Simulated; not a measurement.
# Charge transition levels of a Be vacancy in zincblende BeS

Supercell of 63 atoms (a = 9.676 Å, b = 9.676 Å, c = 9.676 Å, α = 90.00°, β = 90.00°, γ = 90.00°), the single k point (¼, ¼, ¼) without its symmetry partners, the program with PAW and plane waves, without spin–orbit coupling. Each charge state was relaxed with PBEsol; other functionals are single points on PBEsol atoms; where several starts ran, each row takes the lowest. The valence top and gap of the host come from its small cell on a dense mesh, with the band extrema sought between the mesh points, lined up by the mean potential. Energies hold the monopole and alignment terms (assumed dielectric constant 7.1) and put the Fermi level at the host's valence top.

PBEsol (host gap 2.91 eV):

| charge | energy less that of q = +1 (eV) | moment (μB) | nearest atoms to the placed atom or the middle of the vacant sites (Å) |
| --- | --- | --- | --- |
| +1* | 0.000 | 1.0 | S 2.03, S 2.15, S 2.15, S 2.22 |
| 0* | -0.282 | 2.0 | S 2.05, S 2.16, S 2.16, S 2.16 |
| −1* | 0.208 | 1.0 | S 2.08, S 2.12, S 2.12, S 2.13 |
| −2 | 1.301 | 0.0 | S 2.09, S 2.09, S 2.09, S 2.09 |

Question: Where do the PBEsol transition levels lie? A level (q/q′) is [E(q′) − E(q)]/(q − q′).

Answer: Among the charges computed, from the valence top: (+1/0) at -0.28 eV (with a starred state), below the gap; (0/−1) at 0.49 eV (with a starred state); (−1/−2) at 1.09 eV (with a starred state).

r²SCAN (host gap 3.55 eV):

```
charge  energy less that of q = +1 (eV)         moment (μB)  nearest atoms to the placed atom or the middle of the vacant sites (Å)
   +1*                            0.000                 2.0                                          S 2.03, S 2.15, S 2.15, S 2.22
     0                           -0.224  0.0 (absolute 1.9)                                          S 2.04, S 2.15, S 2.17, S 2.17
    −1                            0.298                 1.0                                          S 2.06, S 2.12, S 2.13, S 2.13
    −2                            1.498         0 (no spin)                                          S 2.09, S 2.10, S 2.10, S 2.10
```

Question: Where do the r²SCAN transition levels lie? A level (q/q′) is [E(q′) − E(q)]/(q − q′).

Answer: Among the charges computed, from the valence top: (+1/0) at -0.22 eV (with a starred state), below the gap; (0/−1) at 0.52 eV; (−1/−2) at 1.20 eV.

* the charge sits partly or wholly in a band of the host, so this cell can't place a level with this state, and a match or miss with it says little.

A level within a few tenths of an eV of an edge may be shallow, or near the edge only because that functional's gap is too small. A cell of this size at one k point can't place a shallow carrier.

By PBEsol the host's top filled band at this k point lies 0.20 eV below the valence top and its lowest empty band 0.65 eV above the conduction edge. By r²SCAN the host's top filled band at this k point lies 0.21 eV below the valence top and its lowest empty band 0.65 eV above the conduction edge. A charge in those bands shifts the levels by as much, and the point-charge term doesn't apply to it.

A level outside the gap means that one of its two charge states isn't stable for a Fermi level in the gap, in this cell.

With r²SCAN, the beryllium vacancy is a double acceptor with both levels, 0.52 and 1.20 eV, in the lower part of the gap. Among the charges computed, −2 is therefore favoured over most of the gap, and the vacancy should trap holes rather than supply free ones. Removing Be leaves sulfur dangling bonds of mainly 3p character, close in energy to the S 3p valence band. Two electrons complete this shell, the second at a higher Fermi level because it meets the repulsion of the first.

The nearly even S distances at −2 fit a filled shell. The uneven ones at −1 may reflect a Jahn–Teller distortion around the remaining hole, though the single k point could also favour one direction. In the neutral r²SCAN state, zero net moment hides two opposed spins, so it is no closed shell. Such a solution mixes singlet and triplet, and the true spin ordering of the two holes remains open.

Time and hardware: 18 timed runs behind this (inputs of 2 to 64 atoms) took 0.6 to 72 s of wall time each (median 7.8 s), on 2 to 8 threads of AMD EPYC 7R13 or Arm Neoverse V2 (where recorded), plus one NVIDIA GB300 or H100 GPU for 8 of the runs. Of these: PBEsol single point (5 runs, 2 to 64 atoms), 0.6 to 13 s each on 2 to 7 threads; PBEsol relaxation (3 runs, 63 atoms), 5.8 to 60 s each on one NVIDIA GB300 or H100 GPU, with 2 to 8 threads; r2SCAN single point (9 runs, 2 to 64 atoms), 1.1 to 72 s each on 2 to 8 threads, plus one NVIDIA GB300 or H100 GPU for 4 of the runs. Launch command of the longest: `dft run in.yaml --threads 2 --pin off --max-ram 4750MiB --runs-dir r --events-out ev --progress --plain`. Each time covers all that its run computed. Some machines were shared, and the program was a development build.
